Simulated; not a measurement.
# Ta$_{3}$Rh: zone-centre modes

Level of theory: DFT PBE, scalar-relativistic, plane waves, PAW. Settings: 420 eV plane-wave cutoff, Γ-centred 10×10×14 mesh, Fermi-Dirac smearing of 0.15 eV. No spin polarisation. Phonons by linear response, acoustic sum rule imposed.

The cell, relaxed at this level:
```
CELL_PARAMETERS angstrom
4.54849 0.00000 0.00000
0.00000 4.54849 0.00000
0.00000 0.00000 3.30369
ATOMIC_POSITIONS crystal
Ta 0.00000 0.50000 0.50000
Ta 0.50000 0.00000 0.50000
Ta 0.50000 0.50000 0.00000
Rh 0.00000 0.00000 0.00000
```

It was reached by relaxing an invented guess, and it needn't be the stable form of this composition. In a metal, frequencies depend on the k mesh and the smearing, soft modes most. Spin–orbit coupling is left out, which matters for heavy elements.

Problem. Is this structure stable against zone-centre distortions?

Solution. Yes, at Γ: no optical mode is imaginary. Strains and other wave vectors aren't tested by this run.

Problem. List the optical modes at Γ (i marks imaginary ones).

Solution.
```tsv
frequency (THz)	degeneracy
3.20	1
3.52	2
3.74	1
4.76	2
5.31	1
5.79	2
```

The PBE phonon run behind this took 12 min on one thread of Intel Xeon Platinum 8375C (Ice Lake), with a peak memory of 1.9 GiB. Launch command: `dft run input.yaml --threads 1 --pin off --max-ram 2560MiB --backend cpu --events-out ev --progress --plain --runs-dir out`. The host was shared, and the program was a development build.
